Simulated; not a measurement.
## Calculated ⁸⁷Sr NMR of the central transition for SrTiO3 under strain

Cell: a structure deposited in the COD, relaxed with PBE at fixed cell and then changed (z compressed by 2 %, ions relaxed).

```yaml
crystal:
  lattice:
    - [-2.75550, 2.75550, 3.82004]
    - [2.75550, -2.75550, 3.82004]
    - [2.75550, 2.75550, -3.82004]
  atoms:
    - { symbol: Sr, position: [0.75000, 0.25000, 0.50000] }
    - { symbol: Sr, position: [0.25000, 0.75000, 0.50000] }
    - { symbol: Ti, position: [0.00000, 0.00000, 0.00000] }
    - { symbol: Ti, position: [0.50000, 0.50000, 0.00000] }
    - { symbol: O, position: [0.25000, 0.25000, 0.00000] }
    - { symbol: O, position: [0.75000, 0.75000, 0.00000] }
    - { symbol: O, position: [0.72832, 0.22832, 0.95665] }
    - { symbol: O, position: [0.22832, 0.27168, 0.50000] }
    - { symbol: O, position: [0.27168, 0.77168, 0.04335] }
    - { symbol: O, position: [0.77168, 0.72832, 0.50000] }
```

Sites (sets of like atoms) are named by element and the number of their first atom in this list.

The numbers come from a DFT calculation (PBE, plane waves and PAW, scalar-relativistic, 420 eV cutoff, Γ-centred 8×8×8 k-points, Fermi–Dirac smearing 0.02 eV).

⁸⁷Sr has I = 9/2 and Q = 305.0 mb (Pyykkö 2018); at 18.8 T its Larmor frequency is ν₀ = 34.8 MHz. Only the quadrupole interaction is simulated: positions count from each site's isotropic chemical shift, and J coupling is left out, as are shift anisotropy and dipolar coupling, which fast spinning averages.

(1) What does the ⁸⁷Sr spectrum (fast magic-angle spinning) show for each site?

## Answers

(1) 

| site | first shell | C_Q (MHz) | η | P_Q (MHz) | δ_QIS (ppm) | breadth (kHz) |
| --- | --- | --- | --- | --- | --- | --- |
| Sr | 12 O at 2.61–2.85 Å | -13.0 | 0.00 | 13.0 | -192 | 14.3 |

δ_QIS = −(ν_Q²/30ν₀²)[I(I+1) − 3/4](1 + η²/3) × 10⁶ ppm with ν_Q = 3|C_Q|/[2I(2I−1)]; it falls as 1/B₀² in ppm, and the breadth as 1/B₀ in kHz.

An axis of threefold or higher order runs through Sr, so V_zz lies along it and η is zero.

Without spin–orbit coupling (the program notes it for Sr) the gradients can shift by some per cent, and by up to a factor of two, as the program warns. At this changed cell the PBE pressure is 9 GPa.

The relaxation (2 steps) took 4.5 s of wall time (15 s of CPU time) and 0.73 GiB at its peak, on 4 threads of AMD EPYC 9R45 (Zen 5) (x86_64; 16 cores open to the job, memory cap 8.0 GiB, no GPU), a shared host with a load of 0.4 a core.
